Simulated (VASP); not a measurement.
Input of a VASP 6.6.1 run:

File INCAR:

```
SYSTEM = ZrH
PREC = Normal
ENCUT = 520
EDIFF = 1E-4
ISMEAR = 0
SIGMA = 0.15
LREAL = .FALSE.
LASPH = .TRUE.
NELM = 60
ALGO = Fast
ISIF = 3
LWAVE = .FALSE.
LCHARG = .FALSE.
GGA = PE
IBRION = 2
NSW = 24
EDIFFG = -0.08
```

Contents of KPOINTS:

```
Automatic mesh
0
G
  7 7 7
  0 0 0
```

File POSCAR:

```
ZrH
1.0
    2.9186872900      0.0000000000      0.0000000000
    0.0000000000      2.9186872900      0.0000000000
    0.0000000000      0.0000000000      2.9186872900
Zr H
1 1
Direct
    0.5000000000      0.5000000000      0.5000000000
    0.0000000000      0.0000000000      0.0000000000
```

Potentials or basis: VASP PAW PBE potentials, release 64 (Zr_sv, H).

Run with:

```console
$ cat potpaw_PBE.64/Zr_sv/POTCAR potpaw_PBE.64/H/POTCAR > POTCAR
$ mpirun -np 1 vasp_std > vasp.out
```

Estimate the band gap on the k mesh.

none (metal or under the smearing width).

Final structure:
```
Zr H
1.0
     2.91869    0.00000    0.00000
     0.00000    2.91869    0.00000
     0.00000    0.00000    2.91869
Zr H
1 1
Direct
  0.50000 0.50000 0.50000
  0.00000 0.00000 0.00000
```

Caveat: the relaxation stopped at its first step, so nothing moved.

Run time: the PBE cell relaxation behind this (2 atoms in its input) took 3.4 s of wall time on one MPI rank of Intel Xeon Platinum 8488C (Sapphire Rapids). The host was shared, so the time is rough.
